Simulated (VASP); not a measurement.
# InAs (F-43m) in VASP: notebook

InAs is run at these levels: r2SCAN; tasks: single point.

All numbers are computed with VASP 6.6.1; they aren't measurements. Logs are shortened: lines on timing, memory, paths and dates and some standing lists are left out, and cuts for length are marked.

**Measured values to compare with.**

A printed reference work, data compilation reports, for a bulk crystal of InAs at 4.2 K: band gap 0.418 eV (direct).

The runs below are set against these values where they give the same quantity.

## 1. The cell of the first run

It takes space group F-43m (No. 216, cubic). The conventional cell has a = 6.189 Å, b = 6.189 Å, c = 6.189 Å, α = 90.00°, β = 90.00°, γ = 90.00°. In (site symmetry -43m) has 4 As at 2.68 Å within 3.5 Å. Within 3.5 Å of As (site symmetry -43m) lie 4 In at 2.68 Å.

## 2. Single point, r2SCAN

POSCAR reads:

```
InAs
1.0
    0.0000000000      3.0946883600      3.0946883600
    3.0946883600      0.0000000000      3.0946883600
    3.0946883600      3.0946883600      0.0000000000
In As
1 1
Direct
    0.0000000000      0.0000000000      0.0000000000
    0.2500000000      0.2500000000      0.2500000000
```

INCAR.step1 reads:

```
PREC = Accurate
ENCUT = 550
ISMEAR = -1
SIGMA = 0.1
LREAL = False
LASPH = True
NELM = 120
NBANDS = 16
GGA = PE
ALGO = Normal
EDIFF = 1E-5
LWAVE = True
LCHARG = False
GGA_COMPAT = False
```

INCAR.step2 reads:

```
PREC = Accurate
ENCUT = 550
EDIFF = 1E-6
ISMEAR = -1
SIGMA = 0.1
LREAL = False
LASPH = True
NELM = 120
ALGO = Normal
ISIF = 2
LWAVE = False
LCHARG = False
METAGGA = R2SCAN
LMIXTAU = True
NBANDS = 16
ISTART = 1
GGA_COMPAT = False
```

KPOINTS reads:

```
Automatic mesh
0
Gamma
  10 10 10
```

Potentials or basis: VASP PAW PBE potentials, release 64 (In_d, As).

Run with:

```
$ cat potpaw_PBE.64/In_d/POTCAR potpaw_PBE.64/As/POTCAR > POTCAR
$ cp INCAR.step1 INCAR
$ mpirun -np 1 vasp_std > vasp.out
$ cp INCAR.step2 INCAR
$ mpirun -np 1 vasp_std > vasp.out
```

OUTCAR:

```text
PREC = Accurate
   ENCUT = 550
   EDIFF = 1E-6
   ISMEAR = -1
   LREAL = False
   LASPH = True
   NELM = 120
   ISIF = 2
   METAGGA = R2SCAN
   ISTART = 1

 ion  position               nearest neighbor table
   1  0.000  0.000  0.000-   2 2.68   2 2.68   2 2.68   2 2.68
   2  0.250  0.250  0.250-   1 2.68   1 2.68   1 2.68   1 2.68

  LATTYP: Found a face centered cubic cell.
 ALAT       =     6.1893767200

  Lattice vectors:

 A1 = (   0.0000000000,   3.0946883600,   3.0946883600)
 A2 = (   3.0946883600,   0.0000000000,   3.0946883600)
 A3 = (   3.0946883600,   3.0946883600,   0.0000000000)

Analysis of symmetry for initial positions (statically):
=====================================================================
 Subroutine PRICEL returns:
 Original cell was already a primitive cell.

 Routine SETGRP: Setting up the symmetry group for a
 face centered cubic supercell.

 Subroutine GETGRP returns: Found 24 space group operations
 (whereof 24 operations were pure point group operations)
 out of a pool of 48 trial point group operations.

The static configuration has the point symmetry T_d .

Analysis of symmetry for dynamics (positions and initial velocities):
=====================================================================
 Subroutine PRICEL returns:
 Original cell was already a primitive cell.

 Routine SETGRP: Setting up the symmetry group for a
 face centered cubic supercell.

 Subroutine GETGRP returns: Found 24 space group operations
 (whereof 24 operations were pure point group operations)
 out of a pool of 48 trial point group operations.

The dynamic configuration has the point symmetry T_d .

 Subroutine INISYM returns: Found 24 space group operations
 (whereof 24 operations are pure point group operations),
 and found     1 'primitive' translations

----------------------------------------------------------------------------------------

                                     Primitive cell

  volume of cell :      59.2763

  direct lattice vectors                    reciprocal lattice vectors
     0.000000000  3.094688360  3.094688360    -0.161567157  0.161567157  0.161567157
     3.094688360  0.000000000  3.094688360     0.161567157 -0.161567157  0.161567157
     3.094688360  3.094688360  0.000000000     0.161567157  0.161567157 -0.161567157

  length of vectors
     4.376550250  4.376550250  4.376550250     0.279842525  0.279842525  0.279842525

  position of ions in fractional coordinates (direct lattice)
     0.000000000  0.000000000  0.000000000
     0.250000000  0.250000000  0.250000000

  ion indices of the primitive-cell ions
   primitive index   ion index
                 1           1
                 2           2

----------------------------------------------------------------------------------------

 KPOINTS: Automatic mesh

Automatic generation of k-mesh.
 Grid dimensions read from file:
 generate k-points for:   10   10   10

 Generating k-lattice:

  Cartesian coordinates                     Fractional coordinates (reciprocal lattice)
    -0.016156716  0.016156716  0.016156716     0.100000000  0.000000000  0.000000000
     0.016156716 -0.016156716  0.016156716     0.000000000  0.100000000  0.000000000
     0.016156716  0.016156716 -0.016156716     0.000000000  0.000000000  0.100000000

  Length of vectors
     0.027984252  0.027984252  0.027984252

  Shift w.r.t. Gamma in fractional coordinates (k-lattice)
     0.000000000  0.000000000  0.000000000

 Subroutine IBZKPT returns following result:
 ===========================================

 Found     47 irreducible k-points:

 Following reciprocal coordinates:
            Coordinates               Weight
  0.000000  0.000000  0.000000      1.000000
  0.100000  0.000000  0.000000      8.000000
  0.200000  0.000000  0.000000      8.000000
  0.300000  0.000000  0.000000      8.000000
  0.400000  0.000000  0.000000      8.000000
  0.500000  0.000000  0.000000      4.000000
[... 16 lines left out ...]
  0.300000  0.300000  0.000000      6.000000
  0.400000  0.300000  0.000000     24.000000
 [... further k-points ...]
   k-points           NKPTS =     47   k-points in BZ     NKDIM =     47   number of bands    NBANDS=     16
   number of dos      NEDOS =    301   number of ions     NIONS =      2
   total plane-waves  NPLWV =  46656
   dimension x,y,z NGX =    36 NGY =   36 NGZ =   36
   dimension x,y,z NGXF=    72 NGYF=   72 NGZF=   72
   ions per type =               1   1
   NGX,Y,Z   is equivalent  to a cutoff of  13.67, 13.67, 13.67 a.u.
   NGXF,Y,Z  is equivalent  to a cutoff of  27.35, 27.35, 27.35 a.u.
 SYSTEM =  unknown system
   PREC   = accura    normal or accurate (medium, high low for compatibility)
   ISTART =      1    job   : 0-new  1-cont  2-samecut
   ICHARG =      0    charge: 1-file 2-atom 10-const
   ISPIN  =      1    spin polarized calculation?
   LNONCOLLINEAR =      F non collinear calculations
   LSORBIT =      F    spin-orbit coupling
   LASPH  =      T    aspherical Exc in radial PAW
   ENCUT  =  550.0 eV  40.42 Ry    6.36 a.u.   8.37  8.37  8.37*2*pi/ulx,y,z
   NELM   =    120;   NELMIN=  2; NELMDL=  0     # of ELM steps
   EDIFF  = 0.1E-05   stopping-criterion for ELM
   LREAL  =      F    real-space projection
   EDIFFG = 0.1E-04   stopping-criterion for IOM
   NSW    =      0    number of steps for IOM
   IBRION =     -1    ionic relax: 0-MD 1-quasi-New 2-CG
   NFREE  =      0    steps in history (QN), initial steepest desc. (CG)
   ISIF   =      2    stress and relaxation
   ISYM   =      2    0-nonsym 1-usesym 2-fastsym
   POTIM  = 0.5000    time-step for ionic-motion
   TEBEG  =    0.0;   TEEND  =   0.0 temperature during run
   PSTRESS=    0.0 pullay stress
   NELECT =      18.0000    total number of electrons
   NUPDOWN=      -1.0000    fix difference up-down
   EMIN   =  10.00;   EMAX   =-10.00  energy-range for DOS
   EFERMI =   0.00;   METHOD = LEGACY
   ISMEAR =    -1;   SIGMA  =   0.10  broadening in eV -4-tet -1-fermi 0-gaus
   EFERMI_NEDOS =   21; number of points for ismear=-14 and -15
   IALGO  =     38    algorithm
   IMIX   =      4    mixing-type and parameters
     AMIX     =   0.40;   BMIX     =  1.00
     AMIX_MAG =   1.60;   BMIX_MAG =  1.00
  volume/ion in A,a.u.               =      29.64       200.01
  Fermi-wavevector in a.u.,A,eV,Ry     =   1.100370  2.079398 16.474127  1.210814
  Thomas-Fermi vector in A             =   2.236780
   LORBIT       =      0    0 simple, 1 ext, 2 COOP (PROOUT), +10 PAW based schemes
   METAGGA = R2SCAN    functional components
   LHFCALC =     F    Hartree Fock is set to
   AEXX    =    0.0000 exact exchange contribution
   IVDW    =     0    specifies the selected vdW correction
   LEPSILON=     F    determine dielectric tensor
   LRPA    =     F    only Hartree local field effects (RPA)
 non-spin polarized calculation
  energy-cutoff  :      550.00
  volume of cell :       59.28
 maximum number of plane-waves:      1807
 NGX is ok and might be reduce to    36

 number of electron      17.9999997 magnetization

 Free energy of the ion-electron system (eV)
  ---------------------------------------------------
  ext. energy  EPLUGINS =         0.00000000
  ---------------------------------------------------
  free energy    TOTEN  =       -38.04785443 eV

  energy without entropy =      -38.04686508  energy(sigma->0) =      -38.04735976

 E-fermi :   3.8423     XC(G=0):  -9.3392

 val. band max:        3.5902153535   @ k =   0.0000   0.0000   0.0000
 cond. band min:       4.5997398568   @ k =   0.1000   0.0000   0.0000
 fundamental gap:      1.0095245033
 Fermi energy:         3.8423197879

 k-point     1 :       0.0000    0.0000    0.0000
  band No.  band energies     occupation
      1     -11.1389      2.00000
      2     -11.1389      2.00000
      3     -11.1389      2.00000
      4     -11.0203      2.00000
      5     -11.0203      2.00000
      6      -8.2692      2.00000
[... 8 lines left out ...]
     15      13.5879      0.00000
     16      13.5879      0.00000

 k-point     2 :       0.1000    0.0000    0.0000
  band No.  band energies     occupation
      1     -11.1495      2.00000
      2     -11.1356      2.00000
      3     -11.1356      2.00000
      4     -11.0203      2.00000
      5     -11.0203      2.00000
      6      -8.1726      2.00000
[... 8 lines left out ...]
     15      12.9446      0.00000
     16      12.9446      0.00000

 k-point     3 :       0.2000    0.0000    0.0000
  band No.  band energies     occupation
      1     -11.1762      2.00000
      2     -11.1276      2.00000
      3     -11.1276      2.00000
      4     -11.0198      2.00000
      5     -11.0198      2.00000
      6      -7.8993      2.00000
[... 8 lines left out ...]
     15      12.4987      0.00000
     16      12.5171      0.00000

 k-point     4 :       0.3000    0.0000    0.0000
  band No.  band energies     occupation
      1     -11.2075      2.00000
      2     -11.1188      2.00000
      3     -11.1188      2.00000
      4     -11.0181      2.00000
      5     -11.0181      2.00000
      6      -7.5056      2.00000
[... 8 lines left out ...]
     15      12.7777      0.00000
     16      12.7777      0.00000
[... 324 lines left out ...]
 k-point    22 :      -0.2000    0.2000    0.0000
  band No.  band energies     occupation
      1     -11.2184      2.00000
      2     -11.1144      2.00000
      3     -11.1108      2.00000
      4     -11.0232      2.00000
      5     -11.0162      2.00000
      6      -7.3708      2.00000
[... 8 lines left out ...]
     15      13.7201      0.00000
     16      14.4738      0.00000

 k-point    23 :       0.3000    0.3000    0.0000
  band No.  band energies     occupation
      1     -11.2461      2.00000
      2     -11.0946      2.00000
      3     -11.0946      2.00000
      4     -11.0385      2.00000
      5     -11.0075      2.00000
      6      -7.2467      2.00000
[... 8 lines left out ...]
     15      14.5633      0.00000
     16      15.6621      0.00000

 k-point    24 :       0.4000    0.3000    0.0000
  band No.  band energies     occupation
      1     -11.2637      2.00000
      2     -11.0879      2.00000
      3     -11.0863      2.00000
      4     -11.0408      2.00000
      5     -11.0057      2.00000
      6      -6.9322      2.00000
[... 8 lines left out ...]
     15      15.0394      0.00000
     16      15.8499      0.00000

 [... further k-points ...]

------------------------ aborting loop because EDIFF is reached ----------------------------------------

  FORCE on cell =-STRESS in cart. coord.  units (eV):
  Direction    XX          YY          ZZ          XY          YZ          ZX
  --------------------------------------------------------------------------------------
  -------------------------------------------------------------------------------------
  Total       -0.7572831     -0.7572831     -0.7572831     -0.0000000      0.0000000     -0.0000000
  in kB      -20.4685981    -20.4685981    -20.4685981     -0.0000000      0.0000000     -0.0000000
  external PRESSURE =     -20.4685981 kB  Pullay stress =       0.0000000 kB

 VOLUME and BASIS-vectors are now :
 -----------------------------------------------------------------------------
  energy-cutoff  :      550.00
  volume of cell :       59.28
      direct lattice vectors                 reciprocal lattice vectors
     0.000000000  3.094688360  3.094688360    -0.161567157  0.161567157  0.161567157
     3.094688360  0.000000000  3.094688360     0.161567157 -0.161567157  0.161567157
     3.094688360  3.094688360  0.000000000     0.161567157  0.161567157 -0.161567157

 POSITION                                       TOTAL-FORCE (eV/Angst)
 -----------------------------------------------------------------------------------
      0.00000      0.00000      0.00000        -0.000000     -0.000000     -0.000000
      1.54734      1.54734      1.54734         0.000000      0.000000      0.000000
 -----------------------------------------------------------------------------------
    total drift:                                0.000000      0.000000      0.000000

  FREE ENERGIE OF THE ION-ELECTRON SYSTEM (eV)
  ---------------------------------------------------
  free  energy   TOTEN  =       -38.0478544276 eV

  energy  without entropy=      -38.0468650846  energy(sigma->0) =      -38.04735976
```

It took 5.1 min on 1 thread of Intel Xeon 8481C, shared host; peak memory 0.25 GiB.

What came out:

| Item | Value |
| --- | --- |
| Free energy | -38.0479 eV |
| Pressure | -2.0 GPa |
| Band gap on the k mesh | zero (filled and empty bands touch) |

Levels at points of the mesh, in eV from the Fermi level:
| k point | band 7 | band 8 | band 9 | band 10 | band 11 | band 12 |
| --- | --- | --- | --- | --- | --- | --- |
| (0.00, 0.00, 0.00) | -0.39 | -0.25 | -0.25 | -0.25 | 3.98 | 3.98 |
| (0.50, 0.00, 0.00) | -5.78 | -1.17 | -1.17 | 0.90 | 4.75 | 4.75 |
| (0.50, 0.50, 0.00) | -5.89 | -2.42 | -2.42 | 1.68 | 2.07 | 9.11 |

Caveat: semilocal functionals underestimate gaps, and a narrow one can read as zero; the PAW data sets were made with another functional, which shifts forces and pressure a little; spin-orbit coupling is left out, which moves the levels of the heavy elements.

## 3. Single point, r2SCAN

This run uses another cell than the first one, of 28.50 Å³/atom.

POSCAR reads:

```
InAs
1.0
    0.0000000000      3.0544930500      3.0544930500
    3.0544930500      0.0000000000      3.0544930500
    3.0544930500      3.0544930500      0.0000000000
In As
1 1
Direct
    0.0000000000      0.0000000000      0.0000000000
    0.2500000000      0.2500000000      0.2500000000
```

INCAR.step1 reads:

```
SYSTEM = InAs
PREC = Accurate
ENCUT = 550
ISMEAR = -1
SIGMA = 0.1
LREAL = .False.
LASPH = .True.
NELM = 120
NBANDS = 16
GGA = PE
ALGO = Normal
EDIFF = 1E-5
LWAVE = .True.
LCHARG = .False.
GGA_COMPAT = .False.
```

INCAR.step2 reads:

```
SYSTEM = InAs
PREC = Accurate
ENCUT = 550
EDIFF = 1E-6
ISMEAR = -1
SIGMA = 0.1
LREAL = .False.
LASPH = .True.
NELM = 120
ALGO = Normal
ISIF = 2
LWAVE = .False.
LCHARG = .False.
METAGGA = R2SCAN
LMIXTAU = .True.
NBANDS = 16
ISTART = 1
GGA_COMPAT = .False.
```

KPOINTS reads:

```
Automatic mesh
0
Gamma
  10 10 10
  0 0 0
```

Potentials or basis: VASP PAW PBE potentials, release 64 (In_d, As).

Run with:

```
$ cat potpaw_PBE.64/In_d/POTCAR potpaw_PBE.64/As/POTCAR > POTCAR
$ cp INCAR.step1 INCAR
$ mpirun -np 1 vasp_std > vasp.out
$ cp INCAR.step2 INCAR
$ mpirun -np 1 vasp_std > vasp.out
```

Run time: 3.1 min. Hardware: 1 thread of Intel Xeon (Emerald Rapids), shared host; peak memory 0.25 GiB.

It converged, with:

| Quantity | Value |
| --- | --- |
| Free energy | -38.0623 eV |
| Pressure | 0.0 GPa |
| Band gap on the k mesh | 0.08 eV |

Levels at points of the mesh, in eV from the valence-band top:
```tsv
k point	band 5	band 6	band 7	band 8	band 9	band 10	band 11	band 12	band 13	band 14
(0.00, 0.00, 0.00)	-14.66	-12.10	0.00	0.00	0.00	0.08	4.26	4.26	4.26	7.95
(0.50, 0.00, 0.00)	-14.65	-10.65	-5.72	-0.97	-0.97	1.25	5.03	5.03	7.24	9.50
(0.50, 0.50, 0.00)	-14.63	-10.12	-5.80	-2.29	-2.29	1.87	2.35	9.63	9.73	9.73
```

Caveat: the smearing spreads over this small gap; semilocal functionals underestimate gaps, and a narrow one can read as zero; the PAW data sets were made with another functional, which shifts forces and pressure a little; spin-orbit coupling is left out, which moves the levels of the heavy elements.

(Continued in part 2 of 2.)

The gap in the log of VASP goes by the Fermi energy; the results here count the filled bands.